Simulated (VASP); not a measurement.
The system is MgSe.

```
CELL_PARAMETERS angstrom
3.42987 0.00000 0.00000
0.00000 3.42987 0.00000
0.00000 0.00000 3.42987
ATOMIC_POSITIONS crystal
Mg 0.00000 0.00000 0.00000
Se 0.50000 0.50000 0.50000
```

The cell was built by a generator and needn't be a form met in nature.

Base run:

```yaml
Program: VASP 6.6.1
Functional: PBE
Potentials_or_basis: VASP PAW PBE potentials, release 64 (Mg, Se)
Cutoff: 520 eV
k_mesh: 6 × 6 × 6
Occupations: fermi-dirac, width 0.02 eV
Spin: no spin polarisation
```

Its results: band gap on the k mesh none (metal or under the smearing width); pressure 1.1 GPa.

Task: The run is repeated on the same cell with these changes: functional from PBE to PBE-based screened hybrid; k mesh from 6 × 6 × 6 to 4 × 4 × 4. What comes out?

Result: Band gap on the k mesh 0.80 eV, indirect (least direct gap 0.96 eV); pressure -0.9 GPa.

Several settings changed at once, so the effect can't be laid on one alone.

Caveats: some runs use coarse meshes; the PAW data sets were made with another functional, which shifts forces and pressure a little (some runs).

A k mesh can miss the band edges.

Of two timed runs behind this (inputs of 2 atoms), the shorter needed 8.2 s of wall time and the longer 2 min, on one MPI rank of Intel Xeon 6975P-C (Granite Rapids). For example: PBE single point, 8.2 s. Launch command: `mpirun -np 1 vasp_std > vasp.out`. The hosts were shared with other jobs, which can slow a run.
